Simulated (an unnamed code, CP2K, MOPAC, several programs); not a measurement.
Energy against volume for Al3InN4 as one 8-atom ordering (Pmm2) on the zincblende lattice, at fixed shape and fractional coordinates, computed by several methods (PBE and r2SCAN, where shown, with plane waves in the unnamed code); the cell shown is that of r2SCAN. With free coordinates or axes held, a curve is too stiff, and on another method's shape its minimum isn't the method's own volume. Space group Pmm2 (No. 25), orthorhombic; conventional cell a = 3.183 Å, b = 6.429 Å, c = 4.512 Å, 11.54 Å³ an atom. Al has 4 N at 1.89–1.93 Å; N has 3 Al at 1.88–1.90 Å and 1 In at 2.14 Å; Al has 4 N at 1.88–1.93 Å; N has 4 Al at 1.93 Å; In has 4 N at 2.12–2.14 Å; N has 2 Al at 1.89 Å and 2 In at 2.12 Å. Simulation only: spin-unpolarised, and no claim that this is the phase found in nature. Energies count from each curve's lowest point; fits are third-order Birch-Murnaghan.

```cif
data_structure
_symmetry_space_group_name_H-M 'Pmm2'
_symmetry_Int_Tables_number 25
_cell_length_a 3.1831
_cell_length_b 6.4291
_cell_length_c 4.5118
_cell_angle_alpha 90.000
_cell_angle_beta 90.000
_cell_angle_gamma 90.000
_cell_volume 92.33
loop_
_atom_site_label
_atom_site_type_symbol
_atom_site_symmetry_multiplicity
_atom_site_Wyckoff_symbol
_atom_site_fract_x
_atom_site_fract_y
_atom_site_fract_z
_atom_site_occupancy
Al1 Al 2 g 0.00000 0.76190 0.99950 1
N1 N 2 h 0.50000 0.77467 0.23068 1
Al2 Al 1 c 0.50000 0.00000 0.49633 1
N2 N 1 a 0.00000 0.00000 0.73781 1
In1 In 1 d 0.50000 0.50000 0.49674 1
N3 N 1 b 0.00000 0.50000 0.80878 1
```

PBE, on the shape of its own relaxed cell:
```csv
V (Å³/atom),E (meV/atom)
11.112,25.63
11.467,6.08
11.821,0.00
12.176,5.45
12.530,20.85
```
V₀ = 11.82 Å³ an atom and B₀ = 174 GPa.

light PBE (260 eV, its own mesh), on the shape of the cell shown:

| V (Å³/atom) | E (meV/atom) |
| --- | --- |
| 10.618 | 90.84 |
| 11.080 | 33.40 |
| 11.541 | 0.00 |
| 12.003 | 16.13 |
| 12.465 | 11.59 |
| 12.926 | 41.84 |

The points scatter about a smooth fit, as a low cutoff and a light mesh can make them, so no fit is quoted.

**Question.** PBE/SZV (CP2K), on the shape of the cell shown, gives
```csv
V (Å³/atom),E (meV/atom)
10.156,306.41
10.849,135.78
11.541,39.98
12.234,0.00
12.926,1.81
```
What equilibrium volume and bulk modulus follow?

**Answer.** V₀ = 12.54 Å³ an atom and B₀ = 154 GPa.

r2SCAN, on the shape of its own relaxed cell:

| V (Å³/atom) | E (meV/atom) |
| --- | --- |
| 10.849 | 27.55 |
| 11.195 | 6.53 |
| 11.541 | 0.00 |
| 11.888 | 5.92 |
| 12.234 | 22.54 |

V₀ = 11.54 Å³ an atom and B₀ = 192 GPa.

PM7 (MOPAC), on the shape of the cell shown, as a cluster of 96 atoms at the zone centre:
```
V (Å³/atom)  E (meV/atom)
     10.156       1338.36
     10.849        704.56
     11.541        306.74
     12.234         86.51
     12.926          0.00
```
The lowest point is an end point, so the minimum isn't bracketed.

Wall times, where recorded: PBE single point in the unnamed code (11 runs, 8 atoms), 0.82 to 4.9 s each on 2 threads; r2SCAN single point in the unnamed code (5 runs, 8 atoms), 12 s each on 2 threads. They ran on Arm Neoverse V2. Each time covers all that its run computed. The hosts were shared with other jobs. The unnamed code was a development build.
